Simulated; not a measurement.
# BaCa: convergence with ecutfock ratio

BaCa:

```
Ba Ca
1.0
     0.00000    3.26636    3.26636
     3.26636    0.00000    3.26636
     3.26636    3.26636    0.00000
Ba Ca
1 1
Direct
  0.50000 0.50000 0.50000
  0.00000 0.00000 0.00000
```

The cell was built by a generator and needn't be a form met in nature.

```yaml
Program: an electronic-structure code
Task: convergence study
Functional: PBE0
Potentials_or_basis: NC with PseudoDojo standard (PBE files)
Cutoff: 925 eV
Density_cutoff: 3701 eV
k_mesh: 4 × 4 × 4
Occupations: cold, width 0.1 eV
Spin: no spin polarisation
```

These are the settings of the first run; the series varies ecutfock ratio, with any setting tied to it.

Hardware: 2 threads of Arm Neoverse V1, with other jobs on the host.

| ecutfock ratio | energy less the tightest run, at zero smearing (meV/atom) | SCF cycles | CPU time (s) | peak memory (GiB) |
| --- | --- | --- | --- | --- |
| 1 | 0.00 | 27 | 100 | 1.7 |
| 2 | 0.00 | 27 | 110 | 1.8 |
| 3 | 0.00 | 27 | 110 | 1.8 |
| 4 | 0.00 | 27 | 110 | 1.8 |

Against the tightest run, the energy stays within 1 meV/atom from 1 on. The tightest run that finished is the yardstick and may itself not be fully converged.

Caveat, for the tightest run too: the k mesh is coarse (spacing up to 0.42 Å⁻¹), so the values aren't converged, least of all with exact exchange. Spin-orbit coupling is left out, which matters for the levels of Ba.
